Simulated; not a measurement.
## AlB2-type RaB2

Level of theory: DFT, PBE with spin–orbit coupling, two-component spinors; plane waves to 600 eV with PAW datasets, 12×12×8 k-mesh, Gaussian smearing of 0.05 eV; PAW files: the program's generated set soft_2.

```xyz
3
Lattice="3.3941 0.0000 0.0000 -1.6971 2.9394 0.0000 0.0000 0.0000 4.9961" Properties=species:S:1:pos:R:3 pbc="T T T"
Ra    0.0000    0.0000    0.0000
B     0.0000    1.9596    2.4980
B     1.6971    0.9798    2.4980
```

This is a trial structure made by placing the elements on a prototype's sites, so it needn't be the stable form.

The run above is the reference. The same cell was run again with other input settings; several of them aren't fit for production, so the rows show the settings' effect and aren't properties of the material.

| keys changed | outcome | ΔE (meV/atom) | P (GPa) | gap on the mesh (eV) | cell moment (μB) | largest force component (eV/Å) | SCF iterations | rough core-seconds | new warnings |
| --- | --- | --- | --- | --- | --- | --- | --- | --- | --- |
| none (reference) | converged | 0.0 | 0.1 | metal | 0.00 (no moment typed) | 0.000 | – | – | – |
| basis.ecutwfc: 600 → "250 eV" | converged | 2154.9 | -0.8 | metal | 0.00 (no moment typed) | 0.000 | 8 | 22 | cutoff below recommended |
| hamiltonian.dispersion: "d3bjatm"; scf.mixing.algorithm: "anderson"; scf.mixing.beta: 0.7; scf.occupations.method: "gaussian" → "fermi_dirac"; scf.occupations.width: 0.05 → 0.2 | converged | – | -2.1 | metal | 0.00 (no moment typed) | 0.000 | 7 | 40 | – |
| scf.occupations.width: 0.05 → null; scf.occupations.method: "gaussian" → "tetrahedron" | converged | -1.9 | 0.2 | metal | 0.00 (no moment typed) | 0.000 | 7 | 40 | band table not solved further; tetrahedron derivatives may miss energy slope |
| hamiltonian.xc: "pbe" → "revpbe" | converged | – | 1.6 | metal | 0.00 (no moment typed) | 0.000 | 8 | 40 | – |
| scf.eigensolver.kind: "davidson"; accuracy: "medium" | converged | 0.0 | 0.1 | metal | 0.00 (no moment typed) | 0.000 | 9 | 120 | – |
| scf.algorithm: "density_mixing" | converged | 0.0 | 0.1 | metal | 0.00 (no moment typed) | 0.000 | 8 | 40 | – |

These changes also left energy (to 0.1 meV/atom), pressure, gap, moment and forces as in the reference: scf.mixing.algorithm: "broyden"; scf.mixing.beta: 0.5; scf.mixing.ndim: 8.

ΔE is the energy with the smearing extrapolated to zero. It is left out where the change alters the Hamiltonian or the spin treatment. The varied runs start from atomic densities (corrected by the program's trained start where that serves), with the default search for lower states unless a row changes it.

Q: What happens with these changes: scf.occupations.method: "gaussian" → "cold"; hamiltonian.xc: "pbe" → "pbesol"; basis.ecutwfc: 600 → "29.4 Ry"?

A: outcome converged, P (GPa) -3.1, gap on the mesh (eV) metal, cell moment (μB) 0.00 (no moment typed), largest force component (eV/Å) 0.000, SCF iterations 9, rough core-seconds 26, new warnings cutoff below recommended.

Changing scf.algorithm only steers the path to self-consistency, so the energy stays within 0.5 meV/atom.

The pair part of a dispersion correction pulls inward (a three-body part mostly pushes out), and in metals and ionic crystals with large ions it often overbinds.

1 further run (cut off, refused for memory, with changed atoms or starts, or in doubt) is left out.

Of the reference: A displaced or strained copy of the relaxed cell lay 1.0 meV/atom lower, so the structure isn't a true minimum at this level, unless the mesh, which matters in a metal, makes it so.

Hardware for the timed runs behind this: 4 threads of Arm Neoverse V1. The hosts were shared with other jobs. The program was a development build.
